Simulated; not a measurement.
AgF: zone-centre modes

These are results of DFT PBE, scalar-relativistic, plane waves, PAW, not measurements. Settings: 420 eV plane-wave cutoff, Γ-centred 20×20×20 mesh, Fermi-Dirac smearing of 0.15 eV. No spin polarisation. Phonons by linear response, acoustic sum rule imposed.

Relaxed structure:
```yaml
crystal:
  lattice:
    - [3.03464, 0.00000, 0.00000]
    - [0.00000, 3.03464, 0.00000]
    - [0.00000, 0.00000, 3.03464]
  atoms:
    - { symbol: Ag, position: [0.00000, 0.00000, 0.00000] }
    - { symbol: F, position: [0.50000, 0.50000, 0.50000] }
```

The cell was found from a structure generator's guess, not taken from experiment. In a metal, frequencies depend on the k mesh and the smearing, soft modes most. A semilocal functional can close a gap that the real compound has.

Optical modes at Γ:
```json
{"frequency (meV)": "15.2", "degeneracy": "3"}
```

All 3 optical modes at Γ are real: no displacement of atoms at fixed cell lowers the energy to second order. Strains and modes at other wave vectors aren't tested by this run.

The PBE phonon run behind this took 48 s (wall time) on one thread of Intel Xeon 6975P-C (Granite Rapids), with a peak memory of 1.1 GiB. The command was `dft run input.yaml --threads 1 --pin off --max-ram 3072MiB --backend cpu --events-out ev --progress --plain --runs-dir out`. The host was shared, and the program was a development build.
